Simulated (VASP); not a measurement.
A run of VASP 6.6.1:

INCAR

```
ALGO = Normal
EDIFF = 1E-6
ENCUT = 400
GGA = RP
ISIF = 2
ISMEAR = 0
ISYM = 0
LASPH = T
LCHARG = F
LREAL = F
LWAVE = F
NBANDS = 23
NELM = 60
PREC = Accurate
SIGMA = 0.01
```

KPOINTS

```
k-points
0
Gamma
  1 1 1
```

POSCAR

```
H6C3O                                   
1.0
   14.7357819089      0.0000000000      0.0000000000
    0.0000000000     15.2357819089      0.0000000000
    0.0000000000      0.0000000000     15.7357819089
  C               O               H             
     3     1     6
Selective dynamics
Direct
     0.4932542829999988    0.4430135703999980    0.5451024154000024   F   F   F
     0.5252811783767233    0.4985238678584956    0.4696751405351109   T   T   T
     0.4850533606665612    0.5894220648381328    0.4702754903145103   T   T   T
     0.5262590614278678    0.6565918025601067    0.4532528421004972   T   T   T
     0.5197136958062734    0.3757640570987338    0.5410031287147937   T   T   T
     0.4186910626779892    0.4391108273289845    0.5466580382994126   T   T   T
     0.5159849120055587    0.4714283265174108    0.6057106980980117   T   T   T
     0.5995556512374510    0.5044974343340612    0.4662691730088051   T   T   T
     0.5026318578732494    0.4675719784195256    0.4097133657935995   T   T   T
     0.4112689210347137    0.5924187738328359    0.4881985787743499   T   T   T
```

Potentials or basis: VASP PAW PBE potentials, release 64 (C, O, H).

Launch:

```sh
$ cat potpaw_PBE.64/C/POTCAR potpaw_PBE.64/O/POTCAR potpaw_PBE.64/H/POTCAR > POTCAR
$ mpirun -np 4 vasp_gam > vasp.out
```

Hardware: 4 MPI ranks on Intel(R) Xeon(R) 6975P-C (Granite Rapids), with other jobs on the host.

Estimate the wall time of this run.

Wall time 42 s on 4 MPI ranks on Intel(R) Xeon(R) 6975P-C (Granite Rapids) (shared host), peak memory 0.64 GiB a rank. Counts: scf iterations 25, k points 1.
